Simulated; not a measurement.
# RaF2 (fluorite): zero-pressure volume and bulk modulus with RPBE + D4

What volume and stiffness does RPBE + D4 give for RaF2 (fluorite)?

Method: DFT RPBE + D4, scalar-relativistic, plane waves, PAW.

1 further run of the same task is left out (it didn't finish).

## 1. The starting structure

The structure is cubic, space group Fm-3m (No. 225). The conventional cell has a = 6.368 Å, b = 6.368 Å, c = 6.368 Å, α = 90.00°, β = 90.00°, γ = 90.00°. Ra (site symmetry m-3m) has 8 F at 2.76 Å as nearest neighbours. Around F (site symmetry -43m) lie 4 Ra at 2.76 Å.

As a file:

```cif
data_structure
_symmetry_space_group_name_H-M 'P 1'
_symmetry_Int_Tables_number 1
_cell_length_a 4.5029
_cell_length_b 4.5029
_cell_length_c 4.5029
_cell_angle_alpha 60.000
_cell_angle_beta 60.000
_cell_angle_gamma 60.000
_cell_volume 64.56
loop_
_atom_site_label
_atom_site_type_symbol
_atom_site_fract_x
_atom_site_fract_y
_atom_site_fract_z
_atom_site_occupancy
Ra1 Ra 0.00000 0.00000 0.00000 1
F1 F 0.25000 0.25000 0.25000 1
F2 F 0.75000 0.75000 0.75000 1
```

At PBE, an earlier run found 1.87 GPa for this cell of 21.519 Å³/atom (6×6×6 mesh), gap on the mesh 6.09 eV.

## 2. At the given cell

Contents of input.yaml:

```yaml
crystal:
  lattice:
    - [0.0, 3.1840005424, 3.1840005424]
    - [3.1840005424, 0.0, 3.1840005424]
    - [3.1840005424, 3.1840005424, 0.0]
  atoms:
    - { symbol: Ra, position: [0.0, 0.0, 0.0] }
    - { symbol: F, position: [0.25, 0.25, 0.25] }
    - { symbol: F, position: [0.75, 0.75, 0.75] }
basis:
  ecutwfc: 600
  ecutrho_ratio: 5
kpoints:
  mp_grid: { grid: [6, 6, 6] }
hamiltonian:
  xc: rpbe
  dispersion: d4
scf:
  occupations: { method: gaussian, width: 0.05 }
output:
  forces: true
  stress: true
  eigenvalues: true
```

Launch:

```sh
dft run input.yaml --threads 4 --pin off --max-ram 6144MiB --backend cpu --events-out ev --progress --plain --runs-dir out
```

After this run come: A step to a new volume; A step to a new volume; Volume × 0.98 of the new zero; Volume × 1.02 of the new zero; Volume × 0.96 of the new zero; Volume × 1.04 of the new zero.

Q: Predict the outcome of this session. Wanted: V0; B0; gap on the mesh; dispersion energy.

The runs gave:

| quantity | value |
| --- | --- |
| V0 | 22.682 Å³/atom |
| B0 | 45 GPa |
| gap on the mesh | 6.17 eV |
| dispersion energy | -255 meV/atom |
| time in all | 6.7 s |

What this shows: RPBE + D4 puts the minimum at 22.68 Å³/atom, +5.4 % from the cell given, which stood at 1.9 GPa under PBE, with a bulk modulus of 45 GPa. The PAW datasets were made for PBE. Spin–orbit coupling is left out, though the cell holds Ra; in elements this heavy it can shift levels and gaps by tenths of an eV.

Time and hardware: 8 of the runs behind this (inputs of 3 atoms) took 0.88 to 0.98 s of wall time each (median 0.96 s), on 4 threads of Arm Neoverse V2. Of these: PBE single point, 0.88 s. The hosts were shared with other jobs. The program was a development build.
